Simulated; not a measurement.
Molecular dynamics on a 2×2×1 supercell (16 atoms) of Cd2TeO (ordering on wurtzite), relaxed with r2SCAN. Forces come from r2SCAN: a Langevin thermostat at fixed volume, 2200 K, steps of 3 fs. Spin polarisation is off, nuclei are classical, and the run is far too short for thermal averages. The structure comes from a prototype and may be hypothetical.

```yaml
crystal:
  lattice:
    - [8.0725463945, 0.0, 0.0]
    - [-4.0362731973, 6.9910302509, 0.0]
    - [0.0, 0.0, 6.9309604631]
  atoms:
    - { symbol: O, position: [0.3333333333, 0.1666666667, 0.0047225642] }
    - { symbol: Te, position: [0.1666666667, 0.3333333333, 0.4819767943] }
    - { symbol: Cd, position: [0.3333333333, 0.1666666667, 0.6938280355] }
    - { symbol: Cd, position: [0.1666666667, 0.3333333333, 0.069472606] }
    - { symbol: O, position: [0.3333333333, 0.6666666667, 0.0047225642] }
    - { symbol: Te, position: [0.1666666667, 0.8333333333, 0.4819767943] }
    - { symbol: Cd, position: [0.3333333333, 0.6666666667, 0.6938280355] }
    - { symbol: Cd, position: [0.1666666667, 0.8333333333, 0.069472606] }
    - { symbol: O, position: [0.8333333333, 0.1666666667, 0.0047225642] }
    - { symbol: Te, position: [0.6666666667, 0.3333333333, 0.4819767943] }
    - { symbol: Cd, position: [0.8333333333, 0.1666666667, 0.6938280355] }
    - { symbol: Cd, position: [0.6666666667, 0.3333333333, 0.069472606] }
    - { symbol: O, position: [0.8333333333, 0.6666666667, 0.0047225642] }
    - { symbol: Te, position: [0.6666666667, 0.8333333333, 0.4819767943] }
    - { symbol: Cd, position: [0.8333333333, 0.6666666667, 0.6938280355] }
    - { symbol: Cd, position: [0.6666666667, 0.8333333333, 0.069472606] }
kpoints:
  mp_grid: { grid: [3, 3, 3] }
hamiltonian:
  xc: r2scan
scf:
  occupations: { method: fermi_dirac, width: 0.19 }
md:
  ensemble: nvt_langevin
  temperature: 2200
  timestep: 3.0
  n_steps: 20
  initial_velocities: maxwell_boltzmann
  seed: 2136
```

Run as `dft run input.yaml --threads 4 --pin off --max-ram 3686MiB --backend cpu --events-out ev --progress --plain --runs-dir out`. It ended after 7.6 min on 4 threads of Arm Neoverse V2, on a shared host, load about 0.8 per core; peak host memory 3.1 GiB.

```
step  t (fs)  T (K)  free energy F from step 0 (meV/atom)  kinetic energy (meV/atom)  largest force (eV/Å)
   0       0   2062                                   0.0                      266.6                  0.09
   1       3   2126                                   2.6                      274.8                  0.51
   2       6   2131                                   9.8                      275.5                  0.90
   3       9   2393                                  21.6                      309.4                  1.23
   4      12   2002                                  37.3                      258.8                  1.69
   5      15   1919                                  54.0                      248.1                  1.97
   6      18   1748                                  69.8                      226.0                  2.09
   7      21   1609                                  84.2                      208.0                  2.09
```

The temperature goes from 2062 K to 1609 K in 21 fs. The thermostat hasn't had time to restore it. By the last step the atoms have moved 0.19 Å in the root mean square, the drift of the whole cell taken out, 0.42 Å at most. The job's limit cut the run after 7 of 20 steps.

Positions (Å) and forces (eV/Å) at step 7:
```
O    1.998   1.076   0.099     0.180   0.159  -0.517
Te   0.061   2.282   3.443    -1.271  -0.256  -0.740
Cd   1.951   1.120   4.818     0.783  -0.457   0.874
Cd   0.084   2.213   0.476    -0.141   0.351   0.236
O    0.136   4.667   0.364    -1.143  -0.629  -1.599
Te  -2.096   5.786   3.301     1.020   0.436  -0.465
Cd  -0.018   4.599   4.710    -0.310   0.365   1.444
Cd  -1.910   5.798   0.462     0.008   0.035  -0.064
O    5.921   1.058   0.045     0.156   0.846   0.429
Te   3.881   2.493   3.393     0.646  -0.525  -0.159
Cd   5.994   1.155   4.881    -0.192   0.324  -0.769
Cd   4.083   2.427   0.470    -0.239  -0.185   0.116
O    3.811   4.969  -0.179     0.820  -0.678   1.799
Te   1.893   5.866   3.362     0.278   0.489  -0.242
Cd   4.055   4.878   4.757    -0.719  -0.372  -0.406
Cd   1.937   5.856   0.510     0.124   0.095   0.063
```
